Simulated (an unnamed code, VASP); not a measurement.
**H4NF: VASP beside the unnamed code**

Contents of POSCAR:

```
H4NF
1.0
    4.4360000000      0.0000000000      0.0000000000
   -2.2180000000      3.8416886912      0.0000000000
    0.0000000000      0.0000000000      7.1580000000
H N F
8 2 2
Direct
    0.3333333333      0.6666666667      0.2273010890
    0.6666666667      0.3333333333      0.7273010890
    0.4623077931      0.5376922069      0.4230887835
    0.9246155861      0.4623077931      0.9230887835
    0.4623077931      0.9246155861      0.4230887835
    0.5376922069      0.4623077931      0.9230887835
    0.0753844139      0.5376922069      0.4230887835
    0.5376922069      0.0753844139      0.9230887835
    0.3333333333      0.6666666667      0.3743216254
    0.6666666667      0.3333333333      0.8743216254
    0.3333333333      0.6666666667     -0.0023890650
    0.6666666667      0.3333333333      0.4976109350
```

INCAR.step1

```
SYSTEM = H4NF
ALGO = Normal
EDIFF = 1E-4
ENCUT = 520
GGA = PE
ISMEAR = -1
LASPH = .True.
LCHARG = .False.
LREAL = .False.
LWAVE = .True.
NBANDS = 28
NELM = 80
PREC = Accurate
SIGMA = 0.02
```

Contents of INCAR.step2:

```
SYSTEM = H4NF
ALGO = Normal
EDIFF = 1E-8
ENCUT = 520
ISIF = 2
ISMEAR = -1
ISTART = 1
LASPH = .True.
LCHARG = .False.
LEFG = .True.
LMIXTAU = .True.
LREAL = .False.
LWAVE = .False.
METAGGA = R2SCAN
NBANDS = 28
NELM = 80
PREC = Accurate
SIGMA = 0.02
```

Contents of KPOINTS:

```
k-points
0
Gamma
  5 5 3
  0 0 0
```

Input for the unnamed code:

```yaml
crystal:
  lattice:
    - [4.436, 0.0, 0.0]
    - [-2.218, 3.8416886912, 0.0]
    - [0.0, 0.0, 7.158]
  atoms:
    - { symbol: H, position: [0.3333333333, 0.6666666667, 0.227301089] }
    - { symbol: H, position: [0.6666666667, 0.3333333333, 0.727301089] }
    - { symbol: H, position: [0.4623077931, 0.5376922069, 0.4230887835] }
    - { symbol: H, position: [0.9246155861, 0.4623077931, 0.9230887835] }
    - { symbol: H, position: [0.4623077931, 0.9246155861, 0.4230887835] }
    - { symbol: H, position: [0.5376922069, 0.4623077931, 0.9230887835] }
    - { symbol: H, position: [0.0753844139, 0.5376922069, 0.4230887835] }
    - { symbol: H, position: [0.5376922069, 0.0753844139, 0.9230887835] }
    - { symbol: "N", position: [0.3333333333, 0.6666666667, 0.3743216254] }
    - { symbol: "N", position: [0.6666666667, 0.3333333333, 0.8743216254] }
    - { symbol: F, position: [0.3333333333, 0.6666666667, -0.002389065] }
    - { symbol: F, position: [0.6666666667, 0.3333333333, 0.497610935] }
kpoints:
  mp_grid: { grid: [5, 5, 3] }
scf:
  occupations: { method: fermi_dirac, width: 0.02 }
hamiltonian:
  xc: r2scan
  pseudopotentials: { kind: paw }
output:
  forces: true
  stress: true
  populations: true
  efg:
    quadrupole_moments_barn: { H: 0.00285783, "N": 0.02044 }
    contact_densities: true
  write_density: true
  write_potential: true
  elf: true
  volumetric_format: npy
```

Alike in both runs: task electric field gradients; functional r2SCAN; k mesh 5 × 5 × 3; occupations fermi-dirac, width 0.02 eV; no spin polarisation.

|  | VASP | unnamed code |
| --- | --- | --- |
| version | VASP 6.6.1 | unnamed code |
| potentials or method | VASP PAW PBE potentials, release 64 (H, N, F) | plane-wave PAW, scalar-relativistic |
| plane-wave cutoff (eV) | 520 | 500 |
| valence electrons in the cell | 32 | 32 |

```tsv
	VASP	unnamed code	unnamed code less VASP
gap on the k mesh at the Fermi level (eV)	6.58	6.58	-0.003
pressure (GPa)	-1.5	-1.3	+0.16
rms of the force components (eV/Å)	0.142	0.170	+0.0277
Vzz of the field gradient on the site that differs most (V/Å²)	22.6	22.2	-0.36
```

Atom by atom the forces differ by 0.028 eV/Å (rms over components). The unnamed code warned: «xc_potential_rough_in_thin_density».

Caveats: the PAW data sets were made with another functional, which shifts forces and pressure a little (VASP); an odd mesh through Γ misses points on the zone boundary, where band edges often lie. r2SCAN opens gaps a little over a GGA but as a rule still falls short of measured ones.

How long it took:

- unnamed code: 14 s of wall time on 1 thread (processor not recorded), started by `dft run input.yaml --threads 1 --pin off --max-ram 2560MiB --backend cpu --events-out ev --progress --plain --runs-dir out`.

Each time is that of a single run on a shared host, so it is rough. A run may also have computed things that aren't shown. The unnamed code was a development build.
